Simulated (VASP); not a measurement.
**WSeS: relaxation of cell and atoms with PBE**

WSeS, a slab with vacuum:

```
W S Se
1.0
     3.53757    0.00000    0.00000
    -1.76878    3.06362    0.00000
     0.00000    0.00000   21.32114
W S Se
1 1 1
Direct
  0.00000 0.00000 0.50000
  0.33333 0.66667 0.57788
  0.33333 0.66667 0.42212
```

The cell was built by a generator and needn't be a form met in nature.

| Quantity | Value |
| --- | --- |
| Program | VASP 6.6.1 |
| Task | relaxation of cell and atoms |
| Functional | PBE |
| Potentials or basis | VASP PAW PBE potentials, release 64 (W_sv, S, Se) |
| Cutoff | 600 eV |
| k mesh | 12 × 12 × 1 |
| Occupations | gaussian, width 0.03 eV |
| Spin | no spin polarisation |
| Further INCAR settings | ALGO = Normal; EDIFF = 1e-06; IBRION = 2; EDIFFG = -0.01; NSW = 90; ISIF = 3 |

The relaxed volume is 65.15 Å³/atom and the relaxed cell is a = 3.254 Å, b = 3.254 Å, c = 21.321 Å, α = 90.00°, β = 90.00°, γ = 120.00°. The space group after relaxing (to 0.05 Å) is P3m1 (No. 156). The energy gained by relaxing is 298.2 meV/atom and the ionic steps are 10. The largest force after relaxing is 0.008 eV/Å and the band gap on the k mesh is 1.69 eV, direct.

Forces on the atoms (eV/Å):
```
W    0.000  0.000  0.008
S    0.000  0.000 -0.003
Se   0.000  0.000 -0.005
```

Step by step:
```tsv
step	energy change (eV)	largest force (eV/Å)	pressure (GPa)	volume (Å³)
1	0.0000	2.5533	-5.08	231.07
2	-0.2863	3.2551	7.95	174.82
3	-0.8859	0.5798	0.10	196.99
4	-0.8863	0.5426	0.27	196.33
5	-0.8887	0.5537	-0.03	196.39
6	-0.8931	0.1719	0.09	196.36
7	-0.8943	0.0435	-0.03	196.13
8	-0.8945	0.0185	-0.09	196.01
9	-0.8946	0.0113	0.06	195.13
10	-0.8947	0.0079	0.00	195.46
```

Final structure:
```
W S Se
1.0
     3.25354    0.00000    0.00000
    -1.62677    2.81765    0.00000
     0.00000    0.00000   21.32114
W S Se
1 1 1
Cartesian
  0.0000 0.0000 10.7200
  0.0000 1.8784 12.2566
  0.0000 1.8784 9.0051
```

Levels at points of the mesh, in eV from the valence-band top:
```
           k point  band 11  band 12  band 13  band 14  band 15  band 16
(0.00, 0.00, 0.00)    -1.27    -1.27    -0.07     2.89     2.89     3.14
(0.50, 0.00, 0.00)    -2.12    -1.03    -0.90     2.61     2.95     3.82
```

Wall time 6.8 min on 1 thread of Intel(R) Xeon(R) Platinum 8488C (Sapphire Rapids), on a shared host, peak memory 0.48 GiB.

Caveat: the volume moved by over 15 % at a fixed basis, so the end points are rough; spin-orbit coupling is left out, which moves the levels of the heavy elements. PBE gaps usually lie below the measured ones, often by a third to a half.
